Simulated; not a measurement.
The computed numbers are results of PBE+U (U_eff = 6 eV on X's open shell), scalar-relativistic (collinear spin) in a plane-wave PAW code at 420 eV, Γ-centred 8×8×8 mesh, 0.05 eV Gaussian smearing; PAW files: the program's generated set soft_2.

A compound XF2 has these computed properties.

```
Space group                                  : Fm-3m (No. 225) at a tolerance of 0.01 Å
Conventional cell                            : a = 5.907 Å, b = 5.907 Å, c = 5.907 Å, α = 90.00°, β = 90.00°, γ = 90.00°
Volume                                       : 17.17 Å³/atom
Band gap                                     : 2.54 eV
Smallest direct gap                          : 2.67 eV (over both spins)
Magnetic state                               : ferromagnetic
Site spin moments                            : X 6.79 μB
Spin moment of the cell                      : 7.00 μB
Bader charges                                : X 1.67; F -0.84 e
f electrons (orthogonalised atomic orbitals) : X 7.02
Bulk modulus (Birch–Murnaghan)               : 66 GPa
Pressure derivative B0′                      : 4.7
Shear modulus (Hill)                         : 30 GPa
Young's modulus                              : 77 GPa
Poisson's ratio                              : 0.30
Elastically stable                           : yes
```

Sites: X on 4a, F on 8c.

Question: Which element is X?
A. Eu
B. Gd
C. Sm
D. Pm

Answer: A. X is Eu, so the compound is EuF2.

The start was a prototype's sites filled with these elements; the Crystallography Open Database holds the compound in this structure.

For elements this heavy, spin–orbit coupling would shift levels and gaps; it isn't included here. The run wasn't fully tested for a lower electronic state. Site moments are of spin, integrated over atomic spheres. The moments were started parallel, and the real magnetic order may be another. The relaxed cell is 6 % larger in volume than the cell of this structure in the Crystallography Open Database (16.23 Å³/atom, 1963).

Time and hardware: 9 of the runs behind this (inputs of 3 atoms) needed 15 s to 2.9 min of wall time each (median 17 s), on 2 threads of Arm Neoverse V1. Of these: PBE+U fixed-volume relaxation (7 runs), 15 to 18 s each; PBE+U elastic-constant run, 2.9 min. Launch command: `dft run input.yaml --threads 2 --pin off --max-ram 2662MiB --backend cpu --events-out ev --progress --plain --runs-dir out`. This isn't a like-for-like benchmark. The hosts were shared, so the times are rough. The program was a development build.
